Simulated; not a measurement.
Method: DFT PBE, scalar-relativistic, plane waves, PAW. Settings: cutoff 420 eV, Γ-centred meshes spaced at most about 0.3 Å⁻¹, and about 0.25 Å⁻¹ or finer for metals (2π included), Gaussian smearing. Spin is collinear in cells that carry moments; the others ran without spin or lost their moments.

Temperature and zero-point effects are left out.

Two relaxed structures of V₂MoS₆:

A. (no moments)

```
CELL_PARAMETERS angstrom
3.18519 0.00000 0.00000
-1.59260 2.75846 0.00000
0.00000 0.00000 20.21925
ATOMIC_POSITIONS crystal
V 0.33333 0.66667 0.33352
V 0.66667 0.33333 0.66648
Mo 0.00000 0.00000 0.00000
S 0.00000 0.00000 0.73901
S 0.33333 0.66667 0.07853
S 0.66667 0.33333 0.40602
S 0.00000 0.00000 0.26099
S 0.33333 0.66667 0.59398
S 0.66667 0.33333 0.92147
```

B. (opposed moments near 0.8 μB on the magnetic atoms; signs in the order of the file + − 0 0 0 0 0 0 0)

```
CELL_PARAMETERS angstrom
3.18202 0.00000 0.00000
-1.59101 2.75571 0.00000
0.00000 0.00000 22.40846
ATOMIC_POSITIONS crystal
V 0.00000 0.00000 0.83395
V 0.00000 0.00000 0.16604
Mo 0.00000 0.00000 0.50001
S 0.33333 0.66667 0.90039
S 0.33333 0.66667 0.23248
S 0.33333 0.66667 0.56976
S 0.33333 0.66667 0.09960
S 0.33333 0.66667 0.43026
S 0.33333 0.66667 0.76751
```

**Question.** Which form is favoured at zero pressure, and by what margin per atom?

**Answer.** B is lower, by 103 meV/atom. A has space group P-3m1 (No. 164), 19.7 Å³/atom and no gap on its mesh; B has space group P-6m2 (No. 187), 21.8 Å³/atom and no gap. Counting S atoms around Mo and V (those within 1.25 times the shortest such distance or 1.15 times the sum of covalent radii), A and B both have V 6, Mo 6. Their magnetic states differ too, which can make part of the margin. Both come from invented guesses.

Weakly bound directions are ill-defined at this level, which has no dispersion term (P-3m1, P-6m2), and this can change margins and order among such cells. No Hubbard U is applied to the 3d shell of V. Another magnetic order may lie lower. Cells relaxed within their symmetry can be saddle points.
